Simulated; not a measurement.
InGa3N4, ordered on the zincblende lattice (Amm2) with 8 atoms a cell, relaxed with r2SCAN. It is orthorhombic, Amm2 (No. 38); a = 3.263 Å, b = 6.548 Å, c = 9.279 Å in the conventional setting, 12.39 Å³ an atom. Around Ga lie 4 N at 1.96–2.01 Å; around Ga lie 4 N at 1.92–2.02 Å; around In lie 4 N at 2.09–2.12 Å; around N lie 4 Ga at 2.01–2.02 Å; around N lie 3 Ga at 1.96 Å and 1 In at 2.12 Å; around N lie 2 Ga at 1.92 Å and 2 In at 2.09 Å.

```
Ga In N
1.0
     3.26334    0.00000    0.00000
     0.00000    3.27403    4.63939
     0.00000   -3.27403    4.63939
Ga In N
3 1 4
Direct
  0.00000 0.99890 0.99890
  0.50000 0.99835 0.50213
  0.50000 0.50213 0.99835
  0.00000 0.49924 0.49924
  0.50000 0.12531 0.12531
  0.00000 0.10356 0.63214
  0.00000 0.63214 0.10356
  0.50000 0.64037 0.64037
```

4 runs of the program on this cell differ in the functional (and in the settings that go with it). Levels are in eV from each run's valence top; v1 is the last filled band, c1 the first empty one.

Run A, mean stress 0.0 GPa (compression positive):
```tsv
point	v5	v3	v1	c1	c2	c3
Γ	-1.16	-0.19	0.00	1.17	3.51	4.33
Y	-1.83	-1.39	-0.69	4.05	4.35	6.15
C₀	-1.76	-1.39	-0.47	4.16	4.65	5.10
Z	-3.66	-3.16	-0.93	5.70	6.10	6.30
A₀	-2.69	-1.50	-1.14	3.75	3.99	5.05
T	-2.69	-1.10	-0.83	3.33	3.53	4.33
```

Run B, mean stress -0.7 GPa (compression positive):
```tsv
point	v5	v3	v1	c1	c2	c3
Γ	-1.18	-0.15	0.00	2.65	4.92	5.92
Y	-1.90	-1.45	-0.75	5.63	5.91	7.90
C₀	-1.84	-1.46	-0.51	5.78	6.25	6.77
Z	-3.86	-3.35	-0.97	7.31	7.83	7.86
A₀	-2.82	-1.58	-1.20	5.17	5.42	6.64
T	-2.81	-1.13	-0.87	4.73	4.93	5.89
```

Run C, mean stress -0.5 GPa (compression positive):
```tsv
point	v5	v3	v1	c1	c2	c3
Γ	-1.18	-0.17	0.00	1.97	4.19	5.20
Y	-1.89	-1.44	-0.74	4.89	5.17	7.15
C₀	-1.82	-1.44	-0.50	5.03	5.51	6.02
Z	-3.83	-3.31	-0.96	6.56	7.08	7.09
A₀	-2.80	-1.56	-1.19	4.44	4.69	5.91
T	-2.80	-1.13	-0.86	4.01	4.20	5.17
```

Run D, mean stress +5.5 GPa (compression positive):
```tsv
point	v5	v3	v1	c1	c2	c3
Γ	-1.12	-0.19	0.00	0.82	3.11	3.85
Y	-1.77	-1.35	-0.67	3.64	3.90	5.60
C₀	-1.70	-1.37	-0.46	3.74	4.18	4.61
Z	-3.55	-3.11	-0.90	5.21	5.57	5.82
A₀	-2.62	-1.48	-1.12	3.35	3.59	4.54
T	-2.61	-1.06	-0.81	2.94	3.14	3.84
```

Question: Match the runs to PBE, r2SCAN, HSE06, PBE0.

Answer: A is r2SCAN, B is PBE0, C is HSE06, D is PBE. In order of the gap: PBE 0.82, r2SCAN 1.17, HSE06 1.97, PBE0 2.65 eV. The stress vanishes for r2SCAN, which relaxed the cell.

Values at 0 K without nuclear motion; spin polarisation is off, and the phase may be a hypothetical one.

The runs are scalar-relativistic, without spin-orbit coupling.

The stress of a hybrid is loosely converged in these runs.

The meshes of the hybrids are coarse, so their gaps aren't converged to the digits shown.

Wall-clock times with 8 atoms in the input: PBE band structure, 13 s; r2SCAN single point, 17 s; r2SCAN relaxation, 34 s; PBE relaxation, 71 s; PBE0 single point, 1.9 min; HSE06 single point, 1.9 min. They ran on 4 threads of Arm Neoverse V2. Launch command: `dft run input.yaml --threads 4 --pin off --max-ram 6451MiB --backend cpu --events-out ev --progress --plain --runs-dir out`. Each time covers all that its run computed. The hosts were shared, so the times are rough. The program was a development build.
